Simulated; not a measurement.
# What a trial cell of Na₂S₃ relaxes into

All numbers below come from DFT PBE, scalar-relativistic, plane waves, PAW.

The start puts Na₂S₃ on the sites of a reported Ni3S2 cell (R32, No. 155), with Na in place of S, S in place of Ni, at a guessed volume.

The final relaxation ran on this input, with the default PAW datasets:

```yaml
crystal:
  lattice:
    - [3.9647207144, 2.2890325717, 2.2644002373]
    - [-3.9647207144, 2.2890325717, 2.2644002373]
    - [0.0, -4.5780651435, 2.2644002373]
  atoms:
    - { symbol: Na, position: [0.2576099184, 0.2576099184, 0.2576099184] }
    - { symbol: Na, position: [0.7423900816, 0.7423900816, 0.7423900816] }
    - { symbol: S, position: [0.5, 0.2079369722, 0.7920630278] }
    - { symbol: S, position: [0.7920630278, 0.5, 0.2079369722] }
    - { symbol: S, position: [0.2079369722, 0.7920630278, 0.5] }
basis:
  ecutwfc: 420
kpoints:
  mp_grid: { grid: [12, 12, 12] }
hamiltonian:
  xc: pbe
scf:
  occupations: { method: gaussian, width: 0.1 }
output:
  forces: true
  stress: true
  eigenvalues: true
relax:
  adjacent_minimum: "off"
  f_tol: 0.01
  max_steps: 80
  cell: { stress_tol: 0.05 }
```

Launched as:

```bash
dft run input.yaml --threads 1 --pin off --max-ram 2560MiB --backend cpu --events-out ev --progress --plain --runs-dir out
```

The run took 5 min on 1 thread of Arm Neoverse V2, on a shared host, peak memory 0.67 GiB.

End of the output:

```
SCF converged after 6 iterations
Free energy (F): -5681.420503 eV
Harris-Foulkes:  -5681.420503 eV  (|F-HF|=5.46e-12)
Internal energy: -5681.404569 eV  (E = F + TS)
E sigma→0 (E₀):  -5681.412536 eV
Entropy (-TS):   -0.015934 eV (-3.187 meV/atom)
Fermi energy:    2.943794 eV
--- Per-component energies (eV) ---
  E_band       = -486.475969
  E_kinetic    = 559.628921
  E_local      = -3301.231414  (includes V_loc(G=0)·N_el)
  E_nonlocal   = 316.789637
  E_hartree    = 1197.114895
  E_xc         = -368.699354
  E_vxc        = -361.568518  (∫ρ·V_xc dr)
  E_paw        = -2326.900033  (= ΣΔE_a)
  E_vpaw       = -94.324349  (= ΣTr[D̂ρ^β])
  E_aug_tail   = -0.000049  (compensation charges beyond the density's cutoff)
  E_ewald      = -1758.107172
  E_smearing   = -0.015934  (= −TS)
  E_closure    = 0.000000  (closes the sum)
  Σ components = -5681.420503   (vs F -5681.420503, Δ=0.00e0)
--- Forces (eV/Å), atoms counted from 1 ---
  atom   1  Na     0.00000000     0.00000000    -0.00070407
  atom   2  Na     0.00000000     0.00000000     0.00070407
  atom   3  S      0.00035837    -0.00062071     0.00000000
  atom   4  S      0.00035837     0.00062071     0.00000000
  atom   5  S     -0.00071673     0.00000000     0.00000000
  max |Σ_I F_I| component: 7.05e-18 eV/Å
--- Stress (GPa, compression-positive) ---
       -0.002625       0.000000       0.000000
        0.000000      -0.002625       0.000000
        0.000000       0.000000       0.007796
  P = ⅓ Tr σ = 0.0008 GPa (0.008 kbar)
--- Relaxed structure (6 steps of the walk, 6 accepted, 1 SCFs on fresh bases) ---
  F+E_penalty+E_count = -5681.42050292 eV   max|allowed force component| = 7.167e-4 eV/Å   (the final SCF, on the basis selected at the relaxed cell)
  cell:  # Å, volume = 124.9280 Å³
    - [3.976067, 2.295584, 2.281191]
    - [-3.976067, 2.295584, 2.281191]
    - [0.000000, -4.591167, 2.281191]
  atoms:
    - { symbol: Na, position: [0.258322, 0.258322, 0.258322] }
    - { symbol: Na, position: [0.741678, 0.741678, 0.741678] }
    - { symbol: S, position: [0.5, 0.205594, 0.794406] }
    - { symbol: S, position: [0.794406, 0.500000, 0.205594] }
    - { symbol: S, position: [0.205594, 0.794406, 0.500000] }
```

Absolute energies hang on the potentials; compare differences alone.

The result has space group R32 (No. 155). Around Na lie 6 S at 2.87–2.89 Å; around S lie 2 S at 2.34 Å and 4 Na at 2.87–2.89 Å.

Against the elements it lies at -0.48 eV/atom. Formation energies are uncorrected and refer to the elements' standard structures at the same level.

The k mesh leaves about 4 meV/atom of noise in metals.

Symmetry constrained the relaxation, so the result can be a saddle point.